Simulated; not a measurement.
**YbGe2Ru2: Ru on a Yb site + Yb on a Ru site**

Computed with a plane-wave PAW code (scalar-relativistic, PAW set soft_2): PBEsol, no spin polarisation, 420 eV cutoff, k-mesh 3×3×3.

The relaxed host crystal (no gap at this level of theory):

```xyz
5
Lattice="-2.0917 2.0917 4.9583 2.0917 -2.0917 4.9583 2.0917 2.0917 -4.9583" Properties=species:S:1:pos:R:3 pbc="T T T"
Yb    0.0000    0.0000    0.0000
Ru    0.0000    2.0917    2.4791
Ru    2.0917    0.0000    2.4791
Ge    0.0000    0.0000    3.6837
Ge    0.0000    0.0000    6.2329
```

Supercell of 25 atoms, rows of the matrix [[0,-1,-2],[1,-1,1],[-2,0,-1]] times the cell vectors; Ru on a Yb site at (0.000, 0.000, 0.000); Yb on a Ru site at (0.750, -0.750, -0.500) in fractions of the cell above. Atoms are relaxed at the host's cell, from a start shaken by 0.03 Å near the defect.

```tsv
charge	gap of the cell on the mesh (eV)
0	0.00
```

Formation energy of the neutral defect: 5.84 eV; no atoms are exchanged with the outside, so it hangs on no chemical potential.

Relaxed cell at charge 0:

```
YbGe2Ru2 Ru_Yb+Yb_Ru charge 0
1.0
    -6.2752   -2.0917    4.9583
    -2.0917    6.2752   -4.9583
     2.0917   -6.2752   -4.9583
Ru Yb Ge
10 5 10
Direct
  0.3361 0.5487 0.8155
  0.6893 0.0514 0.1413
  0.3060 0.4551 0.3565
  0.4975 0.2576 0.7485
  0.1062 0.6620 0.9663
  0.5093 0.7593 0.2587
  0.0954 0.1443 0.4493
  0.2976 0.9508 0.8493
  0.9007 0.3560 0.0501
  0.7128 0.5556 0.6462
  0.0088 0.0101 0.0129
  0.2167 0.8052 0.3934
  0.7956 0.2012 0.5985
  0.5851 0.3807 0.1830
  0.9036 0.8246 0.5323
  0.7749 0.8214 0.1822
  0.4019 0.2330 0.4298
  0.5982 0.0370 0.8254
  0.2062 0.4410 0.0381
  0.0435 0.6043 0.6515
  0.7979 0.5741 0.9672
  0.4016 0.9804 0.1787
  0.5874 0.7738 0.5844
  0.2130 0.1991 0.7839
  0.9969 0.3621 0.3613
```

Caveats: 4f shell without a U, which puts 4f levels too near the Fermi level; small supercell, so energies and levels can be off by tenths of an eV; one random start near the defect, so other minima are possible.

Wall times, where recorded: PBEsol single point (25 atoms), 13 s; PBEsol cell relaxation (5 atoms), 46 s; PBEsol relaxation (25 atoms), 7.2 min. They ran on 8 threads of Intel Xeon Platinum 8259CL (Skylake/Cascade Lake). Launch command: `dft run input.yaml --threads 8 --pin off --max-ram 14336MiB --backend cpu --events-out ev --progress --plain --runs-dir out`. The times give a sense of scale, and aren't a controlled comparison. The machines were shared, so the times are rough. The program was a development build.
